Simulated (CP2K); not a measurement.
NbW:

```xyz
2
Lattice="3.7892 0.0000 0.0000 1.8946 3.2815 0.0000 1.8946 1.0938 3.0938" Properties=species:S:1:pos:R:3 pbc="T T T"
Nb    0.0000    0.0000    0.0000
W     3.7892    2.1877    1.5469
```

The cell was built by a generator and needn't be a form met in nature.

Base run:

* Program: CP2K 2026.2
* Functional: PBEsol
* Potentials or basis: POTENTIAL_UZH Nb GTH-PBE-q13, W GTH-PBE-q14; TZVP-MOLOPT-PBE-GTH basis
* Density cutoff: 9184 eV
* k mesh: 9 × 9 × 9
* Occupations: fermi-dirac, width 0.05 eV
* Spin: no spin polarisation

Its results: band gap on the k mesh none (metal or under the smearing width); pressure -5.0 GPa.

Problem. After a change of settings the same cell gave: band gap on the k mesh none (metal or under the smearing width); pressure 2.4 GPa. Which change was it?
A. functional from PBEsol to AM05
B. functional from PBEsol to LDA
C. functional from PBEsol to MS2
D. functional from PBEsol to RPBE

Solution. D.

RPBE binds less tightly than PBEsol, so the same cell stands under more pressure.

Caveats: the potentials were made for another functional, which shifts forces and pressure; the basis of atomic orbitals isn't converged, which shifts pressures, moduli and gaps.

Runs at the PBE level aren't shown here.

Cost: 6 timed runs behind this (inputs of 2 atoms) took 1.8 to 4.6 min of wall time each (median 2.1 min), on one thread of Intel Xeon 6975P-C (Granite Rapids). Launch command: `OMP_NUM_THREADS=1 cp2k.psmp -i nbw_charges.inp -o nbw_charges.out`. The hosts were shared with other jobs, which can slow a run.
